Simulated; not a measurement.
ZrSn2O4 placed in the structure of CdGa2S4 (space group No. 82): a relaxation of cell and atoms in a PAW code (r2SCAN+rVV10). The starting cell comes from a relaxation with PBEsol.

```yaml
crystal:
  lattice:
    - [-2.6074639373, 2.6074639373, 5.5578070166]
    - [2.6074639373, -2.6074639373, 5.5578070166]
    - [2.6074639373, 2.6074639373, -5.5578070166]
  atoms:
    - { symbol: Zr, position: [0.0, 0.0, 0.0] }
    - { symbol: Sn, position: [0.25, 0.75, 0.5] }
    - { symbol: Sn, position: [0.5, 0.5, 0.0] }
    - { symbol: O, position: [0.1576928857, 0.7173226713, 0.0714392421] }
    - { symbol: O, position: [0.9137463564, 0.8423071143, 0.5596297856] }
    - { symbol: O, position: [0.2826773287, 0.3541165708, 0.4403702144] }
    - { symbol: O, position: [0.6458834292, 0.0862536436, 0.9285607579] }
kpoints:
  mp_grid: { grid: [6, 6, 6] }
hamiltonian:
  xc: r2scan
  dispersion: rvv10
scf:
  occupations: { method: fermi_dirac, width: 0.03 }
relax:
  f_tol: 0.01
  cell: {}
  max_steps: 120
```

The trajectory has 3 recorded frames, each with positions in Å and forces in eV/Å. Some frames, the last among them, repeat a geometry solved again on a basis re-selected at its cell; pressure is positive in compression.

Step 1: energy 0.0 meV/atom from step 1, largest force component 0.065 eV/Å, pressure +0.03 GPa
```xyz
7
Lattice="-2.6075 2.6075 5.5578 2.6075 -2.6075 5.5578 2.6075 2.6075 -5.5578" Properties=species:S:1:pos:R:3:forces:R:3 pbc="T T T"
Zr    0.0000    0.0000    0.0000    0.0000    0.0000    0.0000
Sn    2.6075    0.0000    2.7789    0.0000    0.0000    0.0000
Sn    0.0000    0.0000    5.5578    0.0000    0.0000    0.0000
O     1.6455   -1.2729    4.4661   -0.0495    0.0650   -0.0505
O     1.2729    1.6455    6.6495   -0.0650   -0.0495    0.0505
O     1.3345    0.9620    1.0917    0.0650    0.0495    0.0505
O     0.9620    3.8804   -1.0917    0.0495   -0.0650   -0.0505
```

Q: Estimate where the relaxation ends.

A:
Step 2: energy -0.2 meV/atom from step 1, largest force component 0.007 eV/Å, pressure +0.03 GPa
```xyz
7
Lattice="-2.6034 2.6034 5.5558 2.6034 -2.6034 5.5558 2.6034 2.6034 -5.5558" Properties=species:S:1:pos:R:3:forces:R:3 pbc="T T T"
Zr    0.0000    0.0000    0.0000    0.0000    0.0000    0.0000
Sn    2.6034    0.0000    2.7779    0.0000    0.0000    0.0000
Sn    0.0000    0.0000    5.5558    0.0000    0.0000    0.0000
O     1.6377   -1.2703    4.4601   -0.0027   -0.0075    0.0053
O     1.2703    1.6377    6.6515    0.0075   -0.0027   -0.0053
O     1.3331    0.9657    1.0957   -0.0075    0.0027   -0.0053
O     0.9657    3.8738   -1.0957    0.0027    0.0075    0.0053
```

Step 3: energy -0.1 meV/atom from step 1, largest force component 0.007 eV/Å, pressure +0.03 GPa
```xyz
7
Lattice="-2.6034 2.6034 5.5558 2.6034 -2.6034 5.5558 2.6034 2.6034 -5.5558" Properties=species:S:1:pos:R:3:forces:R:3 pbc="T T T"
Zr    0.0000    0.0000    0.0000    0.0000    0.0000    0.0000
Sn    2.6034    0.0000    2.7779    0.0000    0.0000    0.0000
Sn    0.0000    0.0000    5.5558    0.0000    0.0000    0.0000
O     1.6377   -1.2703    4.4601   -0.0027   -0.0075    0.0054
O     1.2703    1.6377    6.6515    0.0075   -0.0027   -0.0054
O     1.3331    0.9657    1.0957   -0.0075    0.0027   -0.0054
O     0.9657    3.8738   -1.0957    0.0027    0.0075    0.0054
```

In 2 steps the volume changed by -0.3 %; between the first SCF and the last, each on a basis chosen for its cell, the energy fell by 0.1 meV an atom. Final cell: the symmetry is I-4 (No. 82, tetragonal); a = 5.207 Å, c = 11.112 Å in the conventional setting, 21.52 Å³ an atom. Around Zr lie 4 O at 1.98 Å; around Sn lie 4 O at 2.32 Å; around Sn lie 4 O at 2.34 Å; around O lie 1 Zr at 1.98 Å and 2 Sn at 2.32–2.34 Å.

Run as `dft run input.yaml --threads 4 --pin off --max-ram 4608MiB --backend cpu --events-out ev --progress --plain --runs-dir out`. It took 51 s on 4 threads of Arm Neoverse V1, with other jobs on the host; peak host memory 1.4 GiB.

No spin polarisation. The prototype was imposed, so other structures may be more stable.
